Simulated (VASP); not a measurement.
# ZnSe, elastic tensor: which settings are enough?

ZnSe, F-43m (no. 216), 2 atoms in the cell. PBE, elastic tensor by finite differences; PAW potentials Se, Zn (PBE set). VASP 6.6.1.

Wanted: bulk modulus within 1.5 %; shear modulus within 3 %; lowest eigenvalue of the elastic tensor within 5 %.

Geometry: relaxed with this functional.

POSCAR:
```
ZnSe
1.0
    0.0000000000      2.8698157696      2.8698157696
    2.8698157696      0.0000000000      2.8698157696
    2.8698157696      2.8698157696      0.0000000000
Se Zn
1 1
Direct
    0.7500000000      0.7500000000      0.7500000000
    0.0000000000      0.0000000000      0.0000000000
```

The series start from Plane-wave cutoff (eV): 410; k mesh: 8x8x8; Precision mode: Accurate; Displacements: NFREE 2, POTIM 0.015. Each series keeps the choices made before it, and each single choice may use up half of a tolerance.

## Plane-wave cutoff (eV)

| Plane-wave cutoff (eV) | Bulk modulus (GPa) | Shear modulus (GPa) | Lowest eigenvalue of the elastic tensor (GPa) | Time (s) |
|---|---|---|---|---|
| 280 | 62.91 | 31.54 | 40.85 | 66 |
| 330 | 55.05 | 26.36 | 33.14 | 67 |
| 410 | 57.38 | 27.84 | 35.5 | 130 |
| 500 | 56.84 | 27.42 | 34.68 | 178 |
| 600 (reference) | 56.62 | 27.27 | 34.46 | 145 |

## k mesh

| k mesh | Bulk modulus (GPa) | Shear modulus (GPa) | Lowest eigenvalue of the elastic tensor (GPa) | Time (s) |
|---|---|---|---|---|
| 4x4x4 | 57.43 | 27.59 | 35.13 | 45 |
| 6x6x6 | 56.93 | 27.5 | 34.83 | 84 |
| 8x8x8 | 56.84 | 27.42 | 34.68 | 178 |
| 10x10x10 (reference) | 56.85 | 27.42 | 34.65 | 292 |

## Precision mode

| Precision mode | Bulk modulus (GPa) | Shear modulus (GPa) | Lowest eigenvalue of the elastic tensor (GPa) | Time (s) |
|---|---|---|---|---|
| Accurate | 56.93 | 27.5 | 34.83 | 84 |
| Normal | 56.54 | 27.2 | 34.72 | 48 |
| Single | 56.03 | 26.71 | 34.42 | 74 |

## Displacements

| Displacements | Bulk modulus (GPa) | Shear modulus (GPa) | Lowest eigenvalue of the elastic tensor (GPa) | Time (s) |
|---|---|---|---|---|
| NFREE 2, POTIM 0.015 | 56.54 | 27.2 | 34.72 | 48 |
| NFREE 4 | 56.6 | 27.14 | 34.71 | 84 |
| NFREE 1 | 56.44 | 27.65 | 36.24 | 27 |

## Question

The rows run from the loosest to the tightest (no order: precision mode, displacements). For each series: choose the loosest value from which every tighter one stays within half of the tolerance; where there is no order, keep the first row unless others stay within half of the tolerance and take at least 30 % less time, and then take the fastest.

## Answer

- Plane-wave cutoff (eV): 500
- k mesh: 6x6x6
- Precision mode: Normal
- Displacements: NFREE 2, POTIM 0.015

## All choices together

| Input | Bulk modulus (GPa) | Shear modulus (GPa) | Lowest eigenvalue of the elastic tensor (GPa) | Time (s) |
|---|---|---|---|---|
| program defaults, k mesh 4x4x4 (naive) | 65.03 | 32.15 | 41.61 | 11 |
| chosen settings | 56.54 | 27.2 | 34.72 | 48 |
| reference settings throughout | 56.55 | 27.26 | 34.43 | 246 |

The tolerance is met.

## The input

INCAR:
```
SYSTEM = ZnSe
PREC = Normal
ENCUT = 500
EDIFF = 1E-7
ISMEAR = 0
SIGMA = 0.02
LREAL = .False.
LASPH = .True.
ALGO = Normal
NELM = 120
LWAVE = .False.
LCHARG = .False.
GGA = PE
IBRION = 6
NFREE = 2
POTIM = 0.015
NSW = 1
ISIF = 3
KPAR = 2
```

KPOINTS:
```
Automatic mesh
0
Gamma
  6 6 6
  0 0 0
```

Commands:
```
cat potpaw_PBE.64/Se/POTCAR potpaw_PBE.64/Zn/POTCAR > POTCAR
mpirun -np 2 vasp_std > vasp.out
```

Limits: the cell was relaxed beforehand at a higher cutoff and on a dense mesh; whether these settings would do for relaxing it wasn't tried.

The chosen input took VASP 6.6.1 48 s on 2 cores (Intel Xeon 6975P-C (Granite Rapids)), a shared host.

## An input that fails: IBRION = 8, for which VASP prints no elastic tensor

It runs to its end, but its output holds no elastic tensor.

Changes against the starting input:
```
- IBRION = 6
+ IBRION = 8
```
